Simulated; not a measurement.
# TlS: a short molecular-dynamics run

A trajectory of TlS, an element-swapped structure with 6 atoms that was not relaxed first: 20 steps of 1 fs under a Langevin thermostat at 300 K.

Program: an electronic-structure code. Level of theory: DFT PBEsol, plane waves, PAW, scalar-relativistic, no spin polarisation. These are calculated values, not measurements.

### 1 Starting point

The cell holds 6 atoms (S3Tl3): a = 4.256 Å, b = 4.256 Å, c = 9.759 Å, α = 90.00°, β = 90.00°, γ = 120.00°.

As a file:

```
CELL_PARAMETERS angstrom
4.25571 0.00000 0.00000
-2.12786 3.68556 0.00000
0.00000 0.00000 9.75949
ATOMIC_POSITIONS crystal
Tl 0.33330 0.00000 0.33330
Tl 0.00000 0.33330 0.66663
Tl 0.66670 0.66670 0.99997
S 0.21000 0.00000 0.83330
S 0.00000 0.21000 0.16663
S 0.79000 0.79000 0.49997
```

### 2 The run

Input file input.yaml:

```yaml
crystal:
  lattice:
    - [4.25571448, 0.0, 0.0]
    - [-2.12785724, 3.68555685, 0.0]
    - [0.0, 0.0, 9.759493]
  atoms:
    - { symbol: Tl, position: [0.3333, 0.0, 0.3333] }
    - { symbol: Tl, position: [0.0, 0.3333, 0.66663333] }
    - { symbol: Tl, position: [0.6667, 0.6667, 0.99996667] }
    - { symbol: S, position: [0.21, 0.0, 0.8333] }
    - { symbol: S, position: [0.0, 0.21, 0.16663333] }
    - { symbol: S, position: [0.79, 0.79, 0.49996667] }
kpoints:
  mp_grid: { grid: [4, 4, 2] }
magnetization:
  spin_polarized: false
scf:
  occupations: { method: cold, width: 0.01 }
hamiltonian:
  pseudopotentials: { kind: paw }
  xc: pbesol
basis:
  ecutwfc: 420
md:
  timestep: 1.0
  n_steps: 20
  ensemble: nvt_langevin
  temperature: 300.0
  initial_velocities: maxwell_boltzmann
  seed: 623849
```

The run is started by

```console
> dft run input.yaml --threads 2 --pin off --max-ram 2560MiB --backend cpu --events-out ev --progress --plain --runs-dir out
```

What it wrote:

```text
Warning: md: disabling space-group detection — thermal motion breaks the input geometry's symmetry, so no spatial operation reduces the k-mesh or symmetrises the density; time reversal is kept, so that k and −k are solved as one point where they differ and the mesh holds both, and exact exchange and, on two spinor components, a DFT+U term hold to it where the run has them: on two components no moment then forms, and a state that bears one, which a typed moment (crystal.atoms[].spin; refused beside efield: under a hybrid functional) reaches, can lie lower, under hf by electronvolts; crystal.symmetry.detect: false (a key that needs symmetry detection or time reversal refuses this as the deck is read) with time_reversal: false beside it drops time reversal too
Warning: RAYON_NUM_THREADS=2 ignored (pool sized by the plan → 2); use --threads N
Engine: dft, x86_64-unknown-linux-gnu
Pseudopotentials: kind: paw
Pseudopotential: Tl, paw, valence charge 13, recommended cutoff 420 eV (normal), Tl.paw
Pseudopotential: S, paw, valence charge 6, recommended cutoff 420 eV (normal), S.paw
Functional definition: PBEsol
  exchange = pbesol_x
  correlation = pbesol_c
Crystal: 6 atoms, lattice volume = 153.075 Å³
Basis set: ecut = 420 eV, 2967 PW (Γ), exchange–correlation on 60×60×144 points (8 copies of the dense FFT grid, shifted against one another)
Bands: 35, of which v1, the nominal top of the filled ones, is band 29 counted from 1 (28 counted from 0)
Symmetry: 1 space group operations
k-points: 20 of 32 (time reversal used)
Non-local potential: Tl, projectors of the file, l = 0: 2, l = 1: 2, l = 2: 2, l = 3: 1
Non-local potential: S, projectors of the file, l = 0: 2, l = 1: 2, l = 2: 2
PAW form: soft (Blöchl's): semilocal exchange-correlation on the pseudo side does not see the compensation charge
PAW frozen core: Tl, regenerated for the run's functional, and the local potential with it (the file was generated under x = pbe(κ = 0.804, μ = 0.2195149727645171), c = pbe(β = 0.06672455060314922))
PAW frozen core: S, regenerated for the run's functional, and the local potential with it (the file was generated under x = pbe(κ = 0.804, μ = 0.2195149727645171), c = pbe(β = 0.06672455060314922))
PAW one-centre angular grid: Tl, 590 points (default); XC on 64 Gauss nodes
PAW one-centre angular grid: S, 110 points (default); XC on 64 Gauss nodes
Initial density: superposition of atomic densities (neutral atoms: chi_scale 0, normalization atom), corrected by the library's trained network
Initial wavefunctions: pseudopotential atomic-orbital guess
Functional: x = pbesol(κ = 0.804, μ = 0.12345679012345678), c = pbesol(β = 0.046)
SCF iter   1: F=—  HF=-36541.793288 eV  |F-HF|=—  |Δ(HF+E_count)|=         —  Δρ=5.72e-3  dr2=7.82e-2  ethr=1.77e-3  ⟨swp⟩=6.7  Hψ=2950  notcnv=0
preconditioner: auto → Resta (q_TF=auto, 2.314 Å⁻¹)  ε∞=5.0  [insulator: Δε(μ)=0.011 eV  Ē_g=11.310 eV  σ=0.010 eV  W_gap=0.69  n_scr=36 (ndim 8)  ℏωp=22.7 eV  f_vac=0.000  D(μ)=45.57/eV (n_scr^D=1006)  ε∞_Penn≈5.0]
SCF iter   2: F=—  HF=-36541.777442 eV  |F-HF|=—  |Δ(HF+E_count)|=   1.58e-2  S|Δr|=    0.00e0  Δρ=2.44e-3  dr2=1.54e-2  ethr=1.37e-4  ⟨swp⟩=2.0  Hψ=951  notcnv=0  defer=27
preconditioner: auto → Kerker (q_TF=auto, 2.314 Å⁻¹)  [metal: Δε(μ)=0.002 eV  Ē_g=11.336 eV  σ=0.010 eV  W_gap=0.16  n_scr=36 (ndim 8)  ℏωp=22.7 eV  f_vac=0.000  D(μ)=62.81/eV (n_scr^D=1640)]
SCF iter   3: F=—  HF=-36541.773508 eV  |F-HF|=—  |Δ(HF+E_count)|=   3.93e-3  S|Δr|=    0.00e0  Δρ=5.08e-4  dr2=6.15e-4  ethr=2.71e-5  ⟨swp⟩=2.0  Hψ=914  notcnv=0  defer=35
SCF iter   4: F=—  HF=-36541.773462 eV  |F-HF|=—  |Δ(HF+E_count)|=   4.66e-5  S|Δr|=    0.00e0  Δρ=1.26e-4  dr2=3.67e-5  ethr=1.08e-6  ⟨swp⟩=2.2  Hψ=1182  notcnv=0  defer=35
SCF iter   5: F=—  HF=-36541.773497 eV  |F-HF|=—  |Δ(HF+E_count)|=   3.55e-5  S|Δr|=    0.00e0  Δρ=3.91e-5  dr2=3.77e-6  ethr=6.44e-8  ⟨swp⟩=2.8  Hψ=1265  notcnv=0  defer=35
SCF iter   6: F=—  HF=-36541.773501 eV  |F-HF|=—  |Δ(HF+E_count)|=   3.65e-6  S|Δr|=    0.00e0  Δρ=1.22e-5  dr2=3.81e-7  ethr=6.61e-9  ⟨swp⟩=2.0  Hψ=899  notcnv=0  defer=35
SCF iter   7: F=—  HF=-36541.773501 eV  |F-HF|=—  |Δ(HF+E_count)|=   1.17e-7  S|Δr|=    0.00e0  Δρ=3.35e-6  dr2=1.84e-8  ethr=6.69e-10  ⟨swp⟩=2.7  Hψ=1243  notcnv=0  defer=35
SCF iter   8: F=-36541.773501 eV  HF=-36541.773501 eV  |F-HF|=1.50e-9  |Δ(HF+E_count)|=   3.65e-9  S|Δr|=    0.00e0  Δρ=1.01e-6  dr2=2.89e-9  ethr=1.05e-11  ⟨swp⟩=4.0  Hψ=2459  notcnv=0
SCF 1 converged in 8 iterations: F = -36541.773501 eV  dr2 = 2.89e-9
md step     0: t =     0.00 fs  T =   250.0 K  F+E_penalty+E_count = -36541.77350098 eV  E_kin = 0.193890 eV  (8 SCF iters)
Initial density: handed on by an earlier stage of this run
Initial wavefunctions: those handed on with the density
iter 1 solved again at ethr=6.47e-7 eV; its pass at ethr=3.10e-3 eV (dr2=3.69e-4 eV) is discarded
SCF iter   1: F=—  HF=-36541.773760 eV  |F-HF|=—  |Δ(HF+E_count)|=         —  Δρ=3.79e-4  dr2=3.07e-4  ethr=6.47e-7  ⟨swp⟩=3.1  Hψ=3934  notcnv=0
preconditioner: auto → Kerker (q_TF=auto, 2.314 Å⁻¹)  [metal: Δε(μ)=0.003 eV  Ē_g=11.353 eV  σ=0.010 eV  W_gap=0.20  n_scr=36 (ndim 8)  ℏωp=22.7 eV  f_vac=0.000  D(μ)=55.72/eV (n_scr^D=1416)]
SCF iter   2: F=—  HF=-36541.773718 eV  |F-HF|=—  |Δ(HF+E_count)|=   4.24e-5  S|Δr|=    0.00e0  Δρ=1.27e-4  dr2=3.89e-5  ethr=5.38e-7  ⟨swp⟩=1.0  Hψ=700  notcnv=0
SCF iter   3: F=—  HF=-36541.773738 eV  |F-HF|=—  |Δ(HF+E_count)|=   2.03e-5  S|Δr|=    0.00e0  Δρ=3.86e-5  dr2=4.85e-6  ethr=6.83e-8  ⟨swp⟩=1.0  Hψ=700  notcnv=0
SCF iter   4: F=—  HF=-36541.773743 eV  |F-HF|=—  |Δ(HF+E_count)|=   4.57e-6  S|Δr|=    0.00e0  Δρ=9.99e-6  dr2=5.87e-7  ethr=8.51e-9  ⟨swp⟩=2.0  Hψ=1126  notcnv=0
SCF iter   5: F=—  HF=-36541.773743 eV  |F-HF|=—  |Δ(HF+E_count)|=   3.87e-9  S|Δr|=    0.00e0  Δρ=3.56e-6  dr2=1.01e-7  ethr=1.03e-9  ⟨swp⟩=1.0  Hψ=700  notcnv=0
SCF iter   6: F=—  HF=-36541.773743 eV  |F-HF|=—  |Δ(HF+E_count)|=  6.84e-10  S|Δr|=    0.00e0  Δρ=1.65e-6  dr2=2.82e-8  ethr=1.78e-10  ⟨swp⟩=1.0  Hψ=700  notcnv=0
SCF iter   7: F=-36541.773743 eV  HF=-36541.773743 eV  |F-HF|=1.80e-9  |Δ(HF+E_count)|=  8.51e-10  S|Δr|=    0.00e0  Δρ=7.21e-7  dr2=2.95e-9  ethr=1.05e-11  ⟨swp⟩=3.0  Hψ=2333  notcnv=0
SCF 2 converged in 7 iterations: F = -36541.773743 eV  dr2 = 2.95e-9
md step     1: t =     1.00 fs  T =   201.1 K  F+E_penalty+E_count = -36541.77374259 eV  E_kin = 0.155967 eV  (7 SCF iters)
iter 1 solved again at ethr=7.48e-7 eV; its pass at ethr=3.10e-3 eV (dr2=4.27e-4 eV) is discarded
SCF iter   1: F=—  HF=-36541.774497 eV  |F-HF|=—  |Δ(HF+E_count)|=         —  Δρ=4.08e-4  dr2=3.59e-4  ethr=7.48e-7  ⟨swp⟩=3.7  Hψ=3758  notcnv=0
preconditioner: auto → Kerker (q_TF=auto, 2.314 Å⁻¹)  [metal: Δε(μ)=0.002 eV  Ē_g=11.358 eV  σ=0.010 eV  W_gap=0.15  n_scr=36 (ndim 8)  ℏωp=22.7 eV  f_vac=0.000  D(μ)=54.80/eV (n_scr^D=1392)]
SCF iter   2: F=—  HF=-36541.774453 eV  |F-HF|=—  |Δ(HF+E_count)|=   4.38e-5  S|Δr|=    0.00e0  Δρ=1.32e-4  dr2=4.26e-5  ethr=6.29e-7  ⟨swp⟩=1.0  Hψ=700  notcnv=0
SCF iter   3: F=—  HF=-36541.774470 eV  |F-HF|=—  |Δ(HF+E_count)|=   1.62e-5  S|Δr|=    0.00e0  Δρ=4.01e-5  dr2=4.69e-6  ethr=7.47e-8  ⟨swp⟩=1.0  Hψ=700  notcnv=0
SCF iter   4: F=—  HF=-36541.774469 eV  |F-HF|=—  |Δ(HF+E_count)|=   3.50e-7  S|Δr|=    0.00e0  Δρ=1.01e-5  dr2=4.56e-7  ethr=8.22e-9  ⟨swp⟩=2.0  Hψ=1194  notcnv=0
SCF iter   5: F=—  HF=-36541.774469 eV  |F-HF|=—  |Δ(HF+E_count)|=   1.81e-8  S|Δr|=    0.00e0  Δρ=3.30e-6  dr2=9.43e-8  ethr=8.00e-10  ⟨swp⟩=1.4  Hψ=816  notcnv=0
SCF iter   6: F=—  HF=-36541.774469 eV  |F-HF|=—  |Δ(HF+E_count)|=  8.59e-10  S|Δr|=    0.00e0  Δρ=1.61e-6  dr2=1.93e-8  ethr=1.65e-10  ⟨swp⟩=1.1  Hψ=725  notcnv=0
SCF iter   7: F=-36541.774469 eV  HF=-36541.774469 eV  |F-HF|=3.39e-9  |Δ(HF+E_count)|=  7.49e-10  S|Δr|=    0.00e0  Δρ=6.36e-7  dr2=4.19e-9  ethr=1.05e-11  ⟨swp⟩=4.0  Hψ=2139  notcnv=0
SCF 3 converged in 7 iterations: F = -36541.774469 eV  dr2 = 4.19e-9
md step     2: t =     2.00 fs  T =   194.6 K  F+E_penalty+E_count = -36541.77446920 eV  E_kin = 0.150941 eV  (7 SCF iters)
iter 1 solved again at ethr=5.80e-7 eV; its pass at ethr=3.10e-3 eV (dr2=3.31e-4 eV) is discarded
SCF iter   1: F=—  HF=-36541.775654 eV  |F-HF|=—  |Δ(HF+E_count)|=         —  Δρ=3.92e-4  dr2=3.34e-4  ethr=5.80e-7  ⟨swp⟩=2.8  Hψ=2744  notcnv=0
preconditioner: auto → Kerker (q_TF=auto, 2.314 Å⁻¹)  [metal: Δε(μ)=0.003 eV  Ē_g=11.345 eV  σ=0.010 eV  W_gap=0.18  n_scr=36 (ndim 8)  ℏωp=22.7 eV  f_vac=0.000  D(μ)=52.64/eV (n_scr^D=1308)]
SCF iter   2: F=—  HF=-36541.775615 eV  |F-HF|=—  |Δ(HF+E_count)|=   3.90e-5  S|Δr|=    0.00e0  Δρ=1.32e-4  dr2=4.44e-5  ethr=5.80e-7  ⟨swp⟩=1.0  Hψ=700  notcnv=0
SCF iter   3: F=—  HF=-36541.775634 eV  |F-HF|=—  |Δ(HF+E_count)|=   1.89e-5  S|Δr|=    0.00e0  Δρ=3.84e-5  dr2=4.49e-6  ethr=7.79e-8  ⟨swp⟩=1.0  Hψ=700  notcnv=0
SCF iter   4: F=—  HF=-36541.775632 eV  |F-HF|=—  |Δ(HF+E_count)|=   1.68e-6  S|Δr|=    0.00e0  Δρ=1.06e-5  dr2=4.96e-7  ethr=7.87e-9  ⟨swp⟩=2.0  Hψ=1080  notcnv=0
SCF iter   5: F=—  HF=-36541.775632 eV  |F-HF|=—  |Δ(HF+E_count)|=   1.72e-8  S|Δr|=    0.00e0  Δρ=3.38e-6  dr2=1.02e-7  ethr=8.70e-10  ⟨swp⟩=2.0  Hψ=1171  notcnv=0
SCF iter   6: F=—  HF=-36541.775632 eV  |F-HF|=—  |Δ(HF+E_count)|=   1.66e-9  S|Δr|=    0.00e0  Δρ=1.61e-6  dr2=1.67e-8  ethr=1.79e-10  ⟨swp⟩=1.0  Hψ=700  notcnv=0
SCF iter   7: F=-36541.775632 eV  HF=-36541.775632 eV  |F-HF|=4.82e-9  |Δ(HF+E_count)|=  6.40e-10  S|Δr|=    0.00e0  Δρ=7.17e-7  dr2=5.65e-9  ethr=1.05e-11  ⟨swp⟩=4.0  Hψ=2141  notcnv=0
SCF 4 converged in 7 iterations: F = -36541.775632 eV  dr2 = 5.65e-9
md step     3: t =     3.00 fs  T =   198.3 K  F+E_penalty+E_count = -36541.77563184 eV  E_kin = 0.153815 eV  (7 SCF iters)
iter 1 solved again at ethr=5.42e-7 eV; its pass at ethr=3.10e-3 eV (dr2=3.09e-4 eV) is discarded
SCF iter   1: F=—  HF=-36541.778250 eV  |F-HF|=—  |Δ(HF+E_count)|=         —  Δρ=3.73e-4  dr2=3.13e-4  ethr=5.42e-7  ⟨swp⟩=2.8  Hψ=2745  notcnv=0
preconditioner: auto → Kerker (q_TF=auto, 2.314 Å⁻¹)  [metal: Δε(μ)=0.002 eV  Ē_g=11.345 eV  σ=0.010 eV  W_gap=0.15  n_scr=36 (ndim 8)  ℏωp=22.7 eV  f_vac=0.000  D(μ)=48.95/eV (n_scr^D=1114)]
SCF iter   2: F=—  HF=-36541.778216 eV  |F-HF|=—  |Δ(HF+E_count)|=   3.40e-5  S|Δr|=    0.00e0  Δρ=1.35e-4  dr2=5.07e-5  ethr=5.42e-7  ⟨swp⟩=1.0  Hψ=700  notcnv=0
SCF iter   3: F=—  HF=-36541.778231 eV  |F-HF|=—  |Δ(HF+E_count)|=   1.52e-5  S|Δr|=    0.00e0  Δρ=3.79e-5  dr2=5.99e-6  ethr=8.90e-8  ⟨swp⟩=1.0  Hψ=700  notcnv=0
SCF iter   4: F=—  HF=-36541.778227 eV  |F-HF|=—  |Δ(HF+E_count)|=   4.56e-6  S|Δr|=    0.00e0  Δρ=1.03e-5  dr2=7.94e-7  ethr=1.05e-8  ⟨swp⟩=1.0  Hψ=700  notcnv=0
SCF iter   5: F=—  HF=-36541.778227 eV  |F-HF|=—  |Δ(HF+E_count)|=  9.75e-10  S|Δr|=    0.00e0  Δρ=4.21e-6  dr2=1.35e-7  ethr=1.39e-9  ⟨swp⟩=2.2  Hψ=982  notcnv=0
SCF iter   6: F=—  HF=-36541.778227 eV  |F-HF|=—  |Δ(HF+E_count)|=   1.45e-9  S|Δr|=    0.00e0  Δρ=1.85e-6  dr2=2.64e-8  ethr=2.37e-10  ⟨swp⟩=1.0  Hψ=700  notcnv=0
SCF iter   7: F=-36541.778227 eV  HF=-36541.778227 eV  |F-HF|=2.71e-9  |Δ(HF+E_count)|=  6.18e-10  S|Δr|=    0.00e0  Δρ=8.33e-7  dr2=4.34e-9  ethr=1.05e-11  ⟨swp⟩=4.0  Hψ=2395  notcnv=0
SCF 5 converged in 7 iterations: F = -36541.778227 eV  dr2 = 4.34e-9
md step     4: t =     4.00 fs  T =   219.7 K  F+E_penalty+E_count = -36541.77822664 eV  E_kin = 0.170419 eV  (7 SCF iters)
iter 1 solved again at ethr=5.47e-8 eV; its pass at ethr=3.10e-3 eV (dr2=3.12e-5 eV) is discarded
SCF iter   1: F=—  HF=-36541.782162 eV  |F-HF|=—  |Δ(HF+E_count)|=         —  Δρ=7.55e-5  dr2=3.07e-5  ethr=5.47e-8  ⟨swp⟩=2.6  Hψ=2407  notcnv=0  defer=36
preconditioner: auto → Kerker (q_TF=auto, 2.314 Å⁻¹)  [metal: Δε(μ)=0.002 eV  Ē_g=11.343 eV  σ=0.010 eV  W_gap=0.12  n_scr=36 (ndim 8)  ℏωp=22.7 eV  f_vac=0.000  D(μ)=47.76/eV (n_scr^D=1078)]
SCF iter   2: F=—  HF=-36541.782188 eV  |F-HF|=—  |Δ(HF+E_count)|=   2.62e-5  S|Δr|=    0.00e0  Δρ=2.94e-5  dr2=6.25e-6  ethr=5.38e-8  ⟨swp⟩=1.0  Hψ=664  notcnv=0  defer=36
SCF iter   3: F=—  HF=-36541.782178 eV  |F-HF|=—  |Δ(HF+E_count)|=   9.34e-6  S|Δr|=    0.00e0  Δρ=9.27e-6  dr2=1.07e-6  ethr=1.10e-8  ⟨swp⟩=1.0  Hψ=664  notcnv=0  defer=36
SCF iter   4: F=—  HF=-36541.782183 eV  |F-HF|=—  |Δ(HF+E_count)|=   4.30e-6  S|Δr|=    0.00e0  Δρ=3.32e-6  dr2=7.80e-8  ethr=1.87e-9  ⟨swp⟩=1.1  Hψ=665  notcnv=0  defer=36
SCF iter   5: F=—  HF=-36541.782183 eV  |F-HF|=—  |Δ(HF+E_count)|=   8.85e-9  S|Δr|=    0.00e0  Δρ=1.31e-6  dr2=1.11e-8  ethr=1.37e-10  ⟨swp⟩=1.8  Hψ=735  notcnv=0  defer=36
SCF iter   6: F=-36541.782183 eV  HF=-36541.782183 eV  |F-HF|=5.75e-10  |Δ(HF+E_count)|=  4.51e-10  S|Δr|=    0.00e0  Δρ=5.49e-7  dr2=1.43e-9  ethr=1.05e-11  ⟨swp⟩=4.0  Hψ=2138  notcnv=0
SCF 6 converged in 6 iterations: F = -36541.782183 eV  dr2 = 1.43e-9
md step     5: t =     5.00 fs  T =   236.4 K  F+E_penalty+E_count = -36541.78218277 eV  E_kin = 0.183352 eV  (6 SCF iters)
SCF iter   1: F=—  HF=-36541.788215 eV  |F-HF|=—  |Δ(HF+E_count)|=         —  Δρ=5.51e-5  dr2=1.05e-5  ethr=5.38e-7  ⟨swp⟩=2.2  Hψ=1675  notcnv=0  defer=36
preconditioner: auto → Kerker (q_TF=auto, 2.314 Å⁻¹)  [metal: Δε(μ)=0.005 eV  Ē_g=11.331 eV  σ=0.010 eV  W_gap=0.39  n_scr=36 (ndim 8)  ℏωp=22.7 eV  f_vac=0.000  D(μ)=42.43/eV (n_scr^D=910)]
SCF iter   2: F=—  HF=-36541.788212 eV  |F-HF|=—  |Δ(HF+E_count)|=   3.31e-6  S|Δr|=    0.00e0  Δρ=1.85e-5  dr2=7.27e-7  ethr=1.83e-8  ⟨swp⟩=1.0  Hψ=860  notcnv=0  defer=36
SCF iter   3: F=—  HF=-36541.788215 eV  |F-HF|=—  |Δ(HF+E_count)|=   2.99e-6  S|Δr|=    0.00e0  Δρ=6.54e-6  dr2=8.36e-8  ethr=1.28e-9  ⟨swp⟩=3.0  Hψ=1246  notcnv=0  defer=36
SCF iter   4: F=—  HF=-36541.788215 eV  |F-HF|=—  |Δ(HF+E_count)|=   1.15e-8  S|Δr|=    0.00e0  Δρ=1.93e-6  dr2=9.08e-9  ethr=1.47e-10  ⟨swp⟩=2.0  Hψ=1215  notcnv=0  defer=36
SCF iter   5: F=-36541.788215 eV  HF=-36541.788215 eV  |F-HF|=1.46e-11  |Δ(HF+E_count)|=  2.47e-10  S|Δr|=    0.00e0  Δρ=5.34e-7  dr2=8.76e-10  ethr=1.05e-11  ⟨swp⟩=4.0  Hψ=2138  notcnv=0
SCF 7 converged in 5 iterations: F = -36541.788215 eV  dr2 = 8.76e-10
md step     6: t =     6.00 fs  T =   263.3 K  F+E_penalty+E_count = -36541.78821499 eV  E_kin = 0.204182 eV  (5 SCF iters)
SCF iter   1: F=—  HF=-36541.797057 eV  |F-HF|=—  |Δ(HF+E_count)|=         —  Δρ=6.47e-5  dr2=2.32e-5  ethr=1.83e-7  ⟨swp⟩=2.0  Hψ=1653  notcnv=0  defer=36
preconditioner: auto → Kerker (q_TF=auto, 2.314 Å⁻¹)  [metal: Δε(μ)=0.006 eV  Ē_g=11.330 eV  σ=0.010 eV  W_gap=0.41  n_scr=36 (ndim 8)  ℏωp=22.7 eV  f_vac=0.000  D(μ)=37.19/eV (n_scr^D=746)]
SCF iter   2: F=—  HF=-36541.797059 eV  |F-HF|=—  |Δ(HF+E_count)|=   2.45e-6  S|Δr|=    0.00e0  Δρ=2.17e-5  dr2=2.06e-6  ethr=4.08e-8  ⟨swp⟩=1.0  Hψ=860  notcnv=0  defer=36
SCF iter   3: F=—  HF=-36541.797061 eV  |F-HF|=—  |Δ(HF+E_count)|=   1.57e-6  S|Δr|=    0.00e0  Δρ=6.89e-6  dr2=2.96e-7  ethr=3.62e-9  ⟨swp⟩=1.0  Hψ=664  notcnv=0  defer=36
```

[end of part 1 of 2]

Cost: the run behind this (6 atoms in its input) took 49 s of wall time on 2 threads (processor not recorded). The program was a development build.
